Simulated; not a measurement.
**ZrSe3: a closer look at a trial structure**

This session takes a relaxed cell of ZrSe3 and sets out to compute bands, density of states and charges.

Computed with an electronic-structure code (DFT PBE, scalar-relativistic, plane waves, PAW, unless a step's input says otherwise).

**1. Starting point**

The structure is cubic, space group Fm-3m (No. 225). The conventional cell has a = 6.855 Å, b = 6.855 Å, c = 6.855 Å, α = 90.00°, β = 90.00°, γ = 90.00°. Around Zr (site symmetry m-3m) lie 8 Se at 2.97 Å. Se (site symmetry -43m) has 4 Zr at 2.97 Å and 4 Se at 2.97 Å as nearest neighbours. Se (site symmetry m-3m) has 8 Se at 2.97 Å as nearest neighbours.

As a file:

```
CELL_PARAMETERS angstrom
0.00000 3.42764 3.42764
3.42764 0.00000 3.42764
3.42764 3.42764 0.00000
ATOMIC_POSITIONS crystal
Zr 0.50000 0.50000 0.50000
Se 0.75000 0.75000 0.75000
Se 0.25000 0.25000 0.25000
Se 0.00000 0.00000 0.00000
```

It is the end of an earlier relaxation with the same method, from a generated guess; it is a trial structure. At a tolerance of 0.05 Å it has space group Fm-3m (No. 225); it has 20.14 Å³/atom, an uncorrected energy of -0.31 eV/atom over the elements.

**2. Static run: bands, density of states and charges**

Contents of input.yaml:

```yaml
crystal:
  lattice:
    - [0.0, 3.42763633, 3.42763633]
    - [3.42763633, 0.0, 3.42763633]
    - [3.42763633, 3.42763633, 0.0]
  atoms:
    - { symbol: Zr, position: [0.5, 0.5, 0.5] }
    - { symbol: Se, position: [0.75, 0.75, 0.75] }
    - { symbol: Se, position: [0.25, 0.25, 0.25] }
    - { symbol: Se, position: [0.0, 0.0, 0.0] }
basis:
  ecutwfc: 420
kpoints:
  mp_grid: { grid: [12, 12, 12] }
  band_path:
    path:
      - [[0.0, 0.0, 0.0], [0.5, 0.0, 0.5], [0.625, 0.25, 0.625]]
      - [[0.375, 0.375, 0.75], [0.0, 0.0, 0.0], [0.5, 0.5, 0.5], [0.5, 0.25, 0.75], [0.5, 0.0, 0.5]]
    npoints: 14
hamiltonian:
  xc: pbe
scf:
  occupations: { method: gaussian, width: 0.1 }
  n_extra_bands: 10
output:
  forces: true
  stress: true
  eigenvalues: true
  populations: true
  dos: { projected: true, de: 0.02, nscf_kmesh: { grid: [15, 15, 15] } }
  bader: true
```

The run is started by

```console
$ dft run input.yaml --threads 1 --pin off --max-ram 2560MiB --backend cpu --events-out ev --progress --plain --runs-dir out
```

Log:

```text
Warning: RAYON_NUM_THREADS=1 ignored (pool sized by the plan → 1); use --threads N
scf.n_extra_bands = 10 over 30 filled bands (N_el = 60.0): the run solves 40 bands
Engine: dft, x86_64-unknown-linux-gnu
Pseudopotentials: kind: paw
Pseudopotential: Zr, paw, valence charge 12, recommended cutoff 420 eV (normal), Zr.paw
Pseudopotential: Se, paw, valence charge 16, recommended cutoff 420 eV (normal), Se.paw
Functional definition: PBE
  parameter kappa = 0.804
  parameter beta = 0.06672455060314922
  exchange = pbe_x(kappa = kappa, mu = beta*pi^2/3)
  correlation = pbe_c(beta = beta)
Crystal: 4 atoms, lattice volume = 80.540 Å³
Basis set: ecut = 420 eV, 1591 PW (Γ), exchange–correlation on 72×72×72 points (8 copies of the dense FFT grid, shifted against one another)
Bands: 40, of which v1, the nominal top of the filled ones, is band 30 counted from 1 (29 counted from 0)
Symmetry: 48 space group operations
Space group: Fm-3m (ITA 225), of the structure as read, at distance tolerance 4.3e-5 Å
k-points: 72 of 1728
Non-local potential: Zr, projectors of the file, l = 0: 3, l = 1: 2, l = 2: 2, l = 3: 2
Non-local potential: Se, projectors of the file, l = 0: 2, l = 1: 2, l = 2: 3, l = 3: 1
PAW form: soft (Blöchl's): semilocal exchange-correlation on the pseudo side does not see the compensation charge
PAW one-centre angular grid: Zr, 590 points (default); XC on 64 Gauss nodes
PAW one-centre angular grid: Se, 590 points (default); XC on 64 Gauss nodes
Initial density: superposition of atomic densities (neutral atoms: chi_scale 0, normalization atom), corrected by the library's trained network
Initial wavefunctions: pseudopotential atomic-orbital guess
Functional: x = pbe(κ = 0.804, μ = 0.2195149727645171), c = pbe(β = 0.06672455060314922)
SCF iter   1: F=—  HF=-20592.330892 eV  |F-HF|=—  |Δ(HF+E_count)|=         —  Δρ=5.84e-3  dr2=6.60e-2  ethr=1.77e-3  ⟨swp⟩=5.8  Hψ=11154  notcnv=0  defer=25
preconditioner: auto → Kerker (q_TF=auto, 2.598 Å⁻¹)  [metal: Δε(μ)=0.017 eV  Ē_g=9.782 eV  σ=0.100 eV  W_gap=0.10  n_scr=26 (ndim 8)  ℏωp=19.4 eV  f_vac=0.000  D(μ)=3.55/eV (n_scr^D=26)]
SCF iter   2: F=—  HF=-20592.326238 eV  |F-HF|=—  |Δ(HF+E_count)|=   4.65e-3  Δρ=3.58e-3  dr2=2.67e-2  ethr=1.10e-4  ⟨swp⟩=1.0  Hψ=3456  notcnv=0  defer=31
SCF iter   3: F=—  HF=-20592.323356 eV  |F-HF|=—  |Δ(HF+E_count)|=   2.88e-3  Δρ=5.65e-4  dr2=5.61e-4  ethr=4.45e-5  ⟨swp⟩=1.4  Hψ=2695  notcnv=0  defer=31
SCF iter   4: F=—  HF=-20592.323220 eV  |F-HF|=—  |Δ(HF+E_count)|=   1.36e-4  Δρ=3.00e-4  dr2=3.92e-5  ethr=9.36e-7  ⟨swp⟩=2.0  Hψ=4738  notcnv=0  defer=31
SCF iter   5: F=—  HF=-20592.323230 eV  |F-HF|=—  |Δ(HF+E_count)|=   9.73e-6  Δρ=3.85e-5  dr2=9.90e-7  ethr=6.54e-8  ⟨swp⟩=2.0  Hψ=4694  notcnv=0  defer=31
SCF iter   6: F=—  HF=-20592.323230 eV  |F-HF|=—  |Δ(HF+E_count)|=   1.22e-8  Δρ=1.34e-5  dr2=1.36e-7  ethr=1.67e-10  ⟨swp⟩=9.0  Hψ=13556  notcnv=0
SCF iter   7: F=-20592.323230 eV  HF=-20592.323230 eV  |F-HF|=1.98e-9  |Δ(HF+E_count)|=   7.52e-9  Δρ=2.72e-6  dr2=6.78e-9  ethr=1.67e-10  ⟨swp⟩=4.3  Hψ=9100  notcnv=0
SCF 1 converged in 7 iterations: F = -20592.323230 eV  dr2 = 6.78e-9
NSCF: frozen V_eff on 86 k-points
NSCF: frozen V_eff on 120 k-points
SCF converged after 7 iterations
Free energy (F): -20592.323230 eV
Harris-Foulkes:  -20592.323230 eV  (|F-HF|=1.98e-9)
Internal energy: -20592.305527 eV  (E = F + TS)
E sigma→0 (E₀):  -20592.314379 eV
Entropy (-TS):   -0.017703 eV (-4.426 meV/atom)
Fermi energy:    12.653572 eV
--- Per-component energies (eV) ---
  E_band       = -1061.564259
  E_kinetic    = 685.530087
  E_local      = -6835.987759  (includes V_loc(G=0)·N_el)
  E_nonlocal   = -1705.037094
  E_hartree    = 3353.155539
  E_xc         = -474.463823
  E_vxc        = -485.896745  (∫ρ·V_xc dr)
  E_paw        = -8689.174790  (= ΣΔE_a)
  E_vpaw       = 573.522198  (= ΣTr[D̂ρ^β])
  E_aug_tail   = -0.001760  (compensation charges beyond the density's cutoff)
  E_ewald      = -6926.325927
  E_smearing   = -0.017703  (= −TS)
  E_closure    = -0.000000  (closes the sum)
  Σ components = -20592.323230   (vs F -20592.323230, Δ=0.00e0)
--- Forces (eV/Å), atoms counted from 1 ---
  atom   1  Zr     0.00000000    -0.00000000     0.00000000
  atom   2  Se     0.00000000     0.00000000    -0.00000000
  atom   3  Se    -0.00000000     0.00000000     0.00000000
  atom   4  Se    -0.00000000     0.00000000    -0.00000000
  max |Σ_I F_I| component: 2.31e-18 eV/Å
--- Stress (GPa, compression-positive) ---
       -0.002587       0.000000       0.000000
        0.000000      -0.002587       0.000000
        0.000000      -0.000000      -0.002587
  P = ⅓ Tr σ = -0.0026 GPa (-0.026 kbar)
--- Band table (eV; the first three rows and the last of 72) ---
  k-point 0: bands = ["-37.0142", "-35.5167", "-35.5167", "-35.5167", "-35.5158", "-35.5158", "-34.9276", "-34.9276", "-34.9270", "-34.9270", "-34.9270", "-34.9258", "-34.9258", "-34.9258", "-34.9239", "-34.9239", "-14.9717", "-14.9717", "-14.9717", "-2.6764", "0.9767", "1.9251", "8.0945", "8.0945", "8.0945", "9.1493", "9.1493", "9.1493", "12.7284", "12.7284", "12.7284", "12.7387", "12.7387", "16.5526", "16.5526", "16.5526", "17.2953", "20.9546", "20.9546", "21.9513"]
  k-point 1: bands = ["-37.0142", "-35.5167", "-35.5167", "-35.5167", "-35.5158", "-35.5158", "-34.9275", "-34.9275", "-34.9270", "-34.9270", "-34.9270", "-34.9258", "-34.9258", "-34.9258", "-34.9239", "-34.9239", "-14.9733", "-14.9719", "-14.9719", "-2.6236", "0.9229", "1.8519", "7.9708", "8.0540", "8.0540", "9.1711", "9.1711", "9.5952", "12.3627", "12.5739", "12.5739", "12.9920", "12.9920", "16.5605", "16.5605", "16.6240", "17.6612", "20.7845", "20.7845", "21.5162"]
  k-point 2: bands = ["-37.0142", "-35.5167", "-35.5167", "-35.5167", "-35.5158", "-35.5158", "-34.9273", "-34.9273", "-34.9270", "-34.9270", "-34.9268", "-34.9259", "-34.9259", "-34.9259", "-34.9241", "-34.9241", "-14.9775", "-14.9724", "-14.9724", "-2.4684", "0.7665", "1.6545", "7.9406", "7.9413", "7.9413", "9.2517", "9.2517", "10.5076", "11.6614", "12.4243", "12.4243", "13.3968", "13.3968", "16.5192", "16.5946", "16.5946", "18.5127", "20.4445", "20.4445", "20.8152"]
  k-point 71: bands = ["-37.0140", "-35.5167", "-35.5167", "-35.5167", "-35.5158", "-35.5158", "-34.9268", "-34.9268", "-34.9268", "-34.9264", "-34.9264", "-34.9262", "-34.9261", "-34.9260", "-34.9247", "-34.9247", "-14.9867", "-14.9867", "-14.9790", "-0.5749", "-0.2235", "-0.2235", "6.2488", "8.4085", "8.4085", "9.4681", "11.2469", "11.8481", "12.3999", "12.6345", "12.6345", "13.9751", "14.9712", "15.5540", "15.5540", "15.9236", "18.2568", "19.8743", "19.8743", "21.3890"]
--- Löwdin populations: 4 sites ---
  site symbol       q [e]
     0     Zr     11.2918
     1     Se     16.1994
     2     Se     16.1994
     3     Se     16.0326
  spilling = 0.004612 (of n_electrons = 60.000000)
--- Bader charges: 4 sites ---
  site symbol  charge [e]  shift [e]
     0     Zr      1.7597     0.0000
     1     Se     -0.7508     0.0000
     2     Se     -0.7508     0.0000
     3     Se     -0.2581     0.0000
  estimated error of the sums over rays = 5.3e-4 e
```

Run time: 48 s. Hardware: 1 thread of AMD EPYC 7R43 (Zen 3), shared host; peak memory 0.59 GiB.

Per atom:

| atom | Löwdin electrons | Bader charge (e) | Bader volume (Å³) |
| --- | --- | --- | --- |
| Zr1 | 11.29 | +1.76 | 15.2 |
| Se2 | 16.20 | -0.75 | 22.3 |
| Se3 | 16.20 | -0.75 | 22.3 |
| Se4 | 16.03 | -0.26 | 20.8 |

The Löwdin counts miss 0.28 of the 60 electrons, which the atomic orbitals do not span, so they are no charges.

From bands.tsv, the levels nearest the Fermi level at the path's corners, in eV from the Fermi level:

```tsv
point	band 27	band 28	band 29	band 30	band 31	band 32	band 33	band 34
Γ	-3.50	-3.50	0.07	0.07	0.07	0.09	0.09	3.90
X	-1.57	-1.40	0.16	0.93	0.96	1.01	1.01	1.87
U	-2.21	-0.79	-0.34	0.20	0.69	1.49	2.01	2.69
K	-2.21	-0.79	-0.34	0.20	0.69	1.49	2.01	2.69
Γ	-3.50	-3.50	0.07	0.07	0.07	0.09	0.09	3.90
L	-2.79	-1.42	-0.96	-0.96	0.69	2.13	2.41	2.41
W	-1.41	-0.81	-0.25	-0.02	-0.02	1.32	2.32	2.90
X	-1.57	-1.40	0.16	0.93	0.96	1.01	1.01	1.87
```

States per cell in windows of 1 eV, from dos.tsv and pdos.tsv (zero at the Fermi level):

```
from  to  total  Zr 5s  Zr 4d  Se 4p
  -6  -5   2.65   0.07   0.20   2.30
  -5  -4   2.43   0.05   0.25   1.99
  -4  -3   1.71   0.03   0.23   1.33
  -3  -2   2.58   0.07   0.36   1.98
  -2  -1   2.33   0.02   0.42   1.78
  -1   0   4.02   0.08   1.05   2.68
   0   1   2.31   0.03   0.72   1.46
   1   2   2.24   0.02   1.65   0.47
   2   3   3.47   0.00   2.38   0.93
   3   4   3.21   0.03   1.83   1.17
   4   5   0.94   0.13   0.37   0.36
   5   6   1.67   0.77   0.06   0.37
```

Below -6 eV lie 44 or so more states.

**3. The same system, input altered**

Contents of input.yaml:

```yaml
crystal:
  lattice:
    - [0.0, 3.42763633, 3.42763633]
    - [3.42763633, 0.0, 3.42763633]
    - [3.42763633, 3.42763633, 0.0]
  atoms:
    - { symbol: Zr, position: [0.5, 0.5, 0.5] }
    - { symbol: Se, position: [0.75, 0.75, 0.75] }
    - { symbol: Se, position: [0.25, 0.25, 0.25] }
    - { symbol: Se, position: [0.0, 0.0, 0.0] }
basis:
  ecutwfc: 420
kpoints:
  mp_grid: { grid: [12, 12, 12] }
hamiltonian:
  xc: pbe
scf:
  occupations: { method: gaussian, width: 0.1 }
  max_iter: 60
output:
  forces: true
  eigenvalues: true
  stress: true
magnetization:
  spin_polarized: many
```

The run is started by

```console
$ dft run input.yaml --threads 1 --pin off --max-ram 2560MiB --backend cpu --events-out ev --progress --plain --runs-dir out
```

Log:

```text
Error: YAML parse error: error: line 25 column 19: invalid boolean (strict mode expects true/false)
  --> <input>:25:19
   |
23 |   stress: true
24 | magnetization:
25 |   spin_polarized: many
   |                   ^ invalid boolean (strict mode expects true/false)
```

It took 0.04 s on 1 thread of AMD EPYC 7R43 (Zen 3), shared host; peak memory 0.03 GiB.

**4. What went wrong**

Nothing was computed: the input was turned down at the start. The line that matters: «line 25 column 19: invalid boolean (strict mode expects true/false)»

The suspect setting: magnetization.spin_polarized is many. The key wants another kind of value (number, word, list or true/false) than the one typed.

The cure: delete magnetization.spin_polarized (the default then holds).

**5. Results**

```
                 quantity                          value
                      gap                   none (metal)
states at the Fermi level           3.28 per eV per cell
            Bader charges  Zr +1.76, Se -0.75 to -0.26 e
```

**Reading.** There is no gap at this level. Of the projected weight within 0.25 eV of the Fermi level, the largest part is Se 4p (72 %). Charge transfer between the atoms is strong (Bader charges up to 1.8 e).
